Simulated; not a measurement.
All numbers below come from DFT PBE, scalar-relativistic, plane waves, PAW. All cells share a 420 eV cutoff and Γ-centred k meshes spaced at most about 0.3 Å⁻¹ (2π included). No spin polarisation.

Temperature and zero-point effects are left out.

Two relaxed structures of Hf3ZrS8:

A.

```
Zr Hf S
1.0
     6.33963   -3.66019    0.00000
     6.33963    3.66019    0.00000
    -6.33961    0.00000    6.82052
Zr Hf S
1 3 8
Direct
  0.00000 0.00000 0.00000
  0.50000 0.50000 0.00000
  0.00000 0.50000 0.00000
  0.50000 0.00000 0.00000
  0.77259 0.77259 0.21185
  0.27393 0.27393 0.21228
  0.77057 0.27393 0.21229
  0.27393 0.77057 0.21229
  0.22943 0.72607 0.78771
  0.72607 0.22943 0.78771
  0.22741 0.22741 0.78815
  0.72607 0.72607 0.78772
```

B.

```
Zr Hf S
1.0
     6.81570   -3.66117    0.00000
     6.81570    3.66117    0.00000
    -0.00052    0.00000    6.33891
Zr Hf S
1 3 8
Direct
  0.50000 0.50000 0.50000
  0.24968 0.75033 0.00000
  0.75033 0.24968 0.00000
  0.00000 0.00000 0.50000
  0.10601 0.10601 0.16698
  0.60620 0.60620 0.16409
  0.35447 0.85794 0.66778
  0.85794 0.35447 0.66778
  0.14206 0.64553 0.33222
  0.64553 0.14206 0.33222
  0.39381 0.39381 0.83591
  0.89399 0.89399 0.83302
```

**Question.** Which arrangement of the elements on these sites is preferred, and by what margin?

**Answer.** They are level within the accuracy (under 1 meV/atom apart). The two share one framework of sites and differ in which element sits where. A has Zr and Hf ordered on cadmium iodide sites, space group C2/m (No. 12), 26.4 Å³/atom and a gap of 1.18 eV on its mesh; B has Zr and Hf ordered on cadmium iodide sites, space group C2/m (No. 12), 26.4 Å³/atom and a gap of 1.19 eV. Counting S atoms around Hf and Zr (those within 1.25 times the shortest such distance or 1.15 times the sum of covalent radii, 1.27 where that leaves under three), A and B both have Hf 6, Zr 6. Both come from invented guesses. Shaken at random and relaxed again, A came back.

Weakly bound directions are ill-defined at this level, which has no dispersion term (C2/m at 26.4 Å³/atom), and this can change margins and order among such cells. Spin–orbit coupling, which can matter for Hf, is left out. Kohn–Sham gaps at this level usually fall short of measured ones.
